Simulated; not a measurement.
## LaY$_{3}$O$_{6}$: computed properties

Computed with DFT PBE, scalar-relativistic, plane waves, PAW.

Plane waves to 420 eV, a k mesh through Γ of 6×6×2 on the computed 10-atom cell and Gaussian smearing (0.02 eV); no spin polarisation.

The structure is relaxed at this level of theory with its symmetry kept, and needn't be the ground state of this composition.

```cif
data_structure
_symmetry_space_group_name_H-M 'P 1'
_symmetry_Int_Tables_number 1
_cell_length_a 3.7435
_cell_length_b 3.7435
_cell_length_c 11.9389
_cell_angle_alpha 90.000
_cell_angle_beta 90.000
_cell_angle_gamma 120.000
_cell_volume 144.89
loop_
_atom_site_label
_atom_site_type_symbol
_atom_site_fract_x
_atom_site_fract_y
_atom_site_fract_z
_atom_site_occupancy
La1 La 0.33333 0.66667 0.11966 1
Y1 Y 0.66667 0.33333 0.37982 1
Y2 Y 0.66667 0.33333 0.86352 1
Y3 Y 0.33333 0.66667 0.62192 1
O1 O 0.66667 0.33333 0.18712 1
O2 O 0.66667 0.33333 0.67440 1
O3 O 0.33333 0.66667 0.33587 1
O4 O 0.33333 0.66667 0.81890 1
O5 O 0.00000 0.00000 0.99216 1
O6 O 0.00000 0.00000 0.50664 1
```

- Space group: P3m1 (No. 156)
- Volume per atom: 14.49 Å³
- Formation energy from the elements' standard states (uncorrected): -3.455 eV/atom
- Kohn–Sham band gap: 4.01 eV, indirect from Γ to K
- Orbital (Löwdin) character of the top 1 eV of the valence band: O 2p 89 %
- Orbital (Löwdin) character of the lowest 1 eV of the conduction band: Y 4d 35 %, La 4f 34 %, La 5d 17 %, O 2p 9 %
- Electron masses at the edge by direction of the standard setting (m_e; one valley, along these axes only; no spin-orbit coupling): x: 0.95; y: 0.95; z: 1.3
- Hole masses at the edge by direction of the standard setting (m_e; one valley, along these axes only; no spin-orbit coupling): x: 1.9; y: 1.9; z: 0.65
- Bader charge by site (e): La (1 in the cell) 2.00, Y (1 in the cell) 2.13, Y (1 in the cell) 2.13, Y (1 in the cell) 2.15, O (1 in the cell) -1.33, O (1 in the cell) -1.40, O (1 in the cell) -1.39, O (1 in the cell) -1.40

Spin-orbit coupling is left out, which matters for the bands of heavy elements.

The cell was found from a structure generator's guess, not taken from experiment. Kohn–Sham gaps at this level usually fall short of measured ones. Löwdin shares on free-atom orbitals overweight diffuse shells in the empty bands.

Wall time of the runs with 10 atoms in the input, where recorded: PBE cell relaxation, 1.8 min; PBE single point, 5.2 min. They ran on one thread of Intel Xeon at 2.5 GHz (Skylake/Cascade Lake). Launch command: `dft run input.yaml --threads 1 --pin off --max-ram 2560MiB --backend cpu --events-out ev --progress --plain --runs-dir out`. Each time covers all that its run computed. The hosts were shared with other jobs. The program was a development build.
